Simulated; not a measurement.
Level of theory: DFT PBE, scalar-relativistic, plane waves, PAW. Several structures of Ti3SiPd were relaxed, and the powder pattern of one of them was computed from 10° to 70° in 2θ (λ = 1.5406 Å; lines under 1 % are left out).

Cu Kα1 powder pattern (kinematic, no thermal factors).
2θ (°) (relative intensity): 18.04 (43), 19.70 (5), 26.84 (40), 28.01 (18), 33.51 (100), 36.54 (13), 40.02 (63), 41.85 (2), 44.22 (16), 44.99 (1), 46.66 (62), 48.85 (15), 55.30 (15), 56.10 (7), 57.89 (20), 59.29 (1), 60.05 (4), 61.16 (6), 64.92 (3), 65.52 (3), 68.57 (21)

Task: Which structure gives it?
A.

```
Ti Si Pd
1.0
     3.49658    0.00000    0.00000
     0.00000    3.49658    0.00000
     0.00000    0.00000    7.43219
Ti Si Pd
3 1 1
Direct
  0.50000 0.50000 0.33619
  0.50000 0.50000 0.66381
  0.00000 0.00000 0.00000
  0.00000 0.00000 0.50000
  0.50000 0.50000 0.00000
```

B.

```
Ti Si Pd
1.0
     4.76513   -4.87723    0.00000
     4.76513    4.87723    0.00000
     0.00000    0.00000    3.48496
Ti Si Pd
6 2 2
Direct
  0.16200 0.83800 0.50000
  0.83800 0.16200 0.50000
  0.32220 0.32220 0.50000
  0.67780 0.67780 0.50000
  0.00000 0.50000 0.00000
  0.50000 0.00000 0.00000
  0.12784 0.12784 0.00000
  0.87216 0.87216 0.00000
  0.36655 0.63345 0.00000
  0.63345 0.36655 0.00000
```

C.

```
Ti Si Pd
1.0
     4.50181    0.00000    0.00000
     0.00000    4.50181    0.00000
     0.00000    0.00000    4.91453
Ti Si Pd
3 1 1
Direct
  0.50000 0.00000 0.37855
  0.00000 0.50000 0.37855
  0.50000 0.50000 0.71795
  0.50000 0.50000 0.20933
  0.00000 0.00000 0.70630
```

Result: C. Its strongest line, at 2θ = 33.51°, has d = λ/(2 sin θ) = 2.672 Å and is the (1 1 1) reflection of the conventional P4mm cell with a = 4.502 Å, c = 4.915 Å. The others have their strongest lines at 36.3° (A); 39.0° (B).

The cells needn't be stable.
